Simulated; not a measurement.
## CaCl2 (2H monolayer): the band gap by level of theory

All numbers come from an electronic-structure code. The cell comes from a prototype generator: it can be a known phase or a hypothetical one. Spin polarisation is off.

Structure: CaCl2 (2H monolayer), at its r2SCAN minimum. In-plane lattice: a = 3.906 Å, b = 3.906 Å, γ = 120.0°; thickness between the outer nuclei 3.22 Å. Ca is surrounded by 6 Cl at 2.77 Å; Cl is surrounded by 3 Ca at 2.77 Å.

```xyz
3
Lattice="3.9056 0.0000 0.0000 -1.9528 3.3824 0.0000 0.0000 0.0000 30.6611" Properties=species:S:1:pos:R:3 pbc="T T F"
Ca    0.0000    2.2549    9.0000
Cl    1.9528    1.1275   10.6125
Cl    1.9528    1.1275    7.3875
```
Periodic in the plane only; c spans the vacuum.

Band edges at fixed r2SCAN geometry:
```json
{"level": "LDA", "k mesh": "12×12×1", "gap (eV)": "4.55", "kind": "indirect", "edges": "(0.188, 0.208, 0) → M", "least direct gap (eV)": "4.55"}
{"level": "PBE", "k mesh": "12×12×1", "gap (eV)": "4.80", "kind": "indirect", "edges": "K–Γ (0.40) → M", "least direct gap (eV)": "4.81"}
{"level": "r2SCAN", "k mesh": "12×12×1", "gap (eV)": "5.27", "kind": "indirect", "edges": "(0.188, 0.208, 0) → M", "least direct gap (eV)": "5.27"}
{"level": "HSE06", "k mesh": "6×6×1", "gap (eV)": "6.24", "kind": "indirect", "edges": "(0.188, 0.208, 0) → M", "least direct gap (eV)": "6.24"}
{"level": "PBE0", "k mesh": "6×6×1", "gap (eV)": "6.99", "kind": "indirect", "edges": "(0.188, 0.208, 0) → M", "least direct gap (eV)": "6.99"}
{"level": "r2SCAN0", "k mesh": "6×6×1", "gap (eV)": "7.26", "kind": "indirect", "edges": "(0.188, 0.208, 0) → M", "least direct gap (eV)": "7.26"}
```
PBE: smearing of 0.02 eV; the others have fixed occupations.
Wave cutoffs: 420 eV, 500 eV (r2SCAN, r2SCAN0).
Points off the special ones are mesh points or PBE's searched band edges, reused at the other levels. Set aside, since their points miss a band edge that the other levels read or their mesh is too coarse: LC-ωPBE.

With HSE06 the valence top lies at k = (0.188, 0.208, 0) and the conduction bottom at M, 6.239 eV higher; the smallest vertical gap, at M, is 6.240 eV. Least and direct gap differ so little that the kind isn't settled.

r2SCAN covers 32 % of the step from PBE to HSE06. Direct and least gap lie within 0.04 eV at some levels, so the kind of gap isn't settled.

Coordinates of k points refer to the reciprocal vectors of the primitive cell of the runs.

The meshes of the hybrids are coarse, so their gaps aren't converged to the digits shown.

Time and hardware: 8 timed runs behind this (inputs of 3 atoms) needed 6.5 to 56 s of wall time each (median 31 s), on 2 threads of AMD EPYC 7R13 (Zen 3), plus one NVIDIA H100 GPU for 5 of the runs. For example: LDA single point, 6.5 s on 2 threads; PBE band structure, 8.6 s on 2 threads; PBE relaxation, 27 s on one NVIDIA H100 GPU, with 2 threads; r2SCAN relaxation, 35 s on one NVIDIA H100 GPU, with 2 threads; HSE06 single point, 53 s on one NVIDIA H100 GPU, with 2 threads; r2SCAN0 single point, 56 s on one NVIDIA H100 GPU, with 2 threads. Each time covers all that its run computed. The hosts were shared, so the times are rough. The program was a development build.
